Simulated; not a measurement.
**Energy ranking of Hf₂PbO₃ structures**

Method: DFT PBE, scalar-relativistic, plane waves, PAW. Settings: cutoff 420 eV, Γ-centred meshes spaced at most about 0.3 Å⁻¹, and about 0.25 Å⁻¹ or finer for metals (2π included), Gaussian smearing. No spin polarisation.

Energies over the elements count from the elements' standard structures at the same level (O₂ as a molecule), with no fitted energy shifts.

All energies are static (0 K, no zero-point motion). The comparison covers the computed candidates alone. Spin–orbit coupling, which can matter for Hf and Pb, is left out.

Invented guesses were relaxed alike, and ends that match in structure were merged. ΔE counts from the first row. Coordination counts O atoms around Hf and Pb (those within 1.25 times the shortest such distance or 1.15 times the sum of covalent radii; a plus sign parts nearer from farther groups; the shortest distance is added where it is long for a bond). The ends were matched against large subsets of the Crystallography Open Database and the Materials Project, so a missing match doesn't prove that a structure is unreported.

| # | reached from | type and space group | atoms | Å³/atom | coordination | ΔE (meV/atom) | gap on mesh (eV) | in databases |
| --- | --- | --- | --- | --- | --- | --- | --- | --- |
| 1 | Li3CeBi2 type (P-3m1) | P-3m1 (No. 164) | 6 | 15.1 | Hf 3+3, Pb 6+2 from 3.4 Å | 0 | 0.00 | no match |
| 2 | LaAl2Ag3 type (P6/mmm) | P6/mmm (No. 191) | 6 | 13.9 | Hf 6, Pb 12 from 3.2 Å | 74 | 0.00 | no match |
| 3 | Ho2Al3Fe type (R-3m) | R-3m (No. 166) | 6 | 22.3 | Hf 3, Pb 6 from 3.0 Å | 252 | 0.00 | no match |

The lowest: Space group P-3m1 (No. 164), trigonal, a = 3.560 Å, c = 8.242 Å. Hf has 3 O at 2.06 Å, 3 O at 2.47 Å, 1 O at 2.82 Å, 9 Hf at 3.42–3.56 Å and 3 Pb at 3.43 Å; around Pb lie 6 O at 3.37 Å, 6 Hf at 3.43 Å and 6 Pb at 3.56 Å; O on a site of symmetry 3m is surrounded by 3 Hf at 2.06 Å, 3 O at 2.52 Å, 1 Hf at 2.82 Å and 3 Pb at 3.37 Å; O on a site of symmetry -3m has 6 Hf at 2.47 Å and 6 O at 2.52 Å. Its energy over the elements is −2.21 eV/atom. Whether it is stable depends on the other phases of the system, which aren't compared here. An observed structure of this formula, if there is one, may be missing.

```yaml
crystal:
  lattice:
    - [3.55972, 0.00000, 0.00000]
    - [-1.77986, 3.08281, 0.00000]
    - [0.00000, 0.00000, 8.24246]
  atoms:
    - { symbol: Hf, position: [0.33333, 0.66667, 0.33389] }
    - { symbol: Hf, position: [0.66667, 0.33333, 0.66611] }
    - { symbol: Pb, position: [0.00000, 0.00000, 0.00000] }
    - { symbol: O, position: [0.33333, 0.66667, 0.67653] }
    - { symbol: O, position: [0.66667, 0.33333, 0.32347] }
    - { symbol: O, position: [0.00000, 0.00000, 0.50000] }
```

The second: Space group P6/mmm (No. 191), hexagonal, a = 5.585 Å, c = 3.081 Å. Hf has 6 O at 2.23 Å, 5 Hf at 3.08–3.22 Å and 3 Pb at 3.22 Å; Pb is surrounded by 2 Pb at 3.08 Å, 12 O at 3.19 Å and 6 Hf at 3.22 Å; O is surrounded by 4 Hf at 2.23 Å, 4 O at 2.79 Å, 2 O at 3.08 Å and 4 Pb at 3.19 Å. Counting O atoms around Hf and Pb, the first has Hf 3+3, Pb 6+2 from 3.4 Å and the second has Hf 6, Pb 12 from 3.2 Å. Cells relaxed within their symmetry can be saddle points. Some structure types and database cells were kept out of the candidates from the start, so a known form may be missing.
